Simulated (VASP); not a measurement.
# Ni: single point with RPBE

The system is Ni.

```
Ni
1.0
     2.32011    0.00000    0.00000
     0.00000    2.32011    0.00000
     0.00000    0.00000    2.32011
Ni
1
Direct
  0.00000 0.00000 0.00000
```

This isn't the form of Ni at room conditions, which is fcc.

| Property | Result |
| --- | --- |
| Program | VASP 6.6.1 |
| Task | single point |
| Functional | RPBE |
| Potentials or basis | VASP PAW PBE potentials, release 64 (Ni) |
| Cutoff | 520 eV |
| k mesh | 22 × 22 × 22 |
| Occupations | fermi-dirac, width 0.1 eV |
| Spin | no spin polarisation |

```yaml
Pressure: 5.8 GPa
Band_gap_on_the_k_mesh: none (metal or under the smearing width)
```

Levels at points of the mesh, in eV from the Fermi level:
| k point | band 2 | band 3 | band 4 | band 5 | band 6 | band 7 | band 8 | band 9 |
| --- | --- | --- | --- | --- | --- | --- | --- | --- |
| (0.00, 0.00, 0.00) | -3.31 | -3.31 | 0.04 | 0.04 | 0.04 | 19.65 | 19.65 | 19.65 |
| (0.50, 0.00, 0.00) | -2.87 | -1.02 | -1.02 | -1.01 | 0.14 | 3.91 | 24.56 | 26.83 |
| (0.50, 0.50, 0.00) | -2.53 | -0.80 | -0.80 | 0.76 | 5.31 | 5.31 | 11.41 | 11.58 |
| (0.50, 0.50, 0.50) | -2.96 | -2.96 | 0.82 | 0.82 | 12.00 | 12.00 | 12.00 | 13.83 |

Wall time 19 s on 1 thread of Intel(R) Xeon(R) 6975P-C (Granite Rapids), with other jobs on the host, peak memory 0.15 GiB.

Caveat: the PAW data sets were made with another functional, which shifts forces and pressure a little; the run has no spin polarisation. Spin polarisation is off, so any magnetic state and its effect on volume and gap are missing.
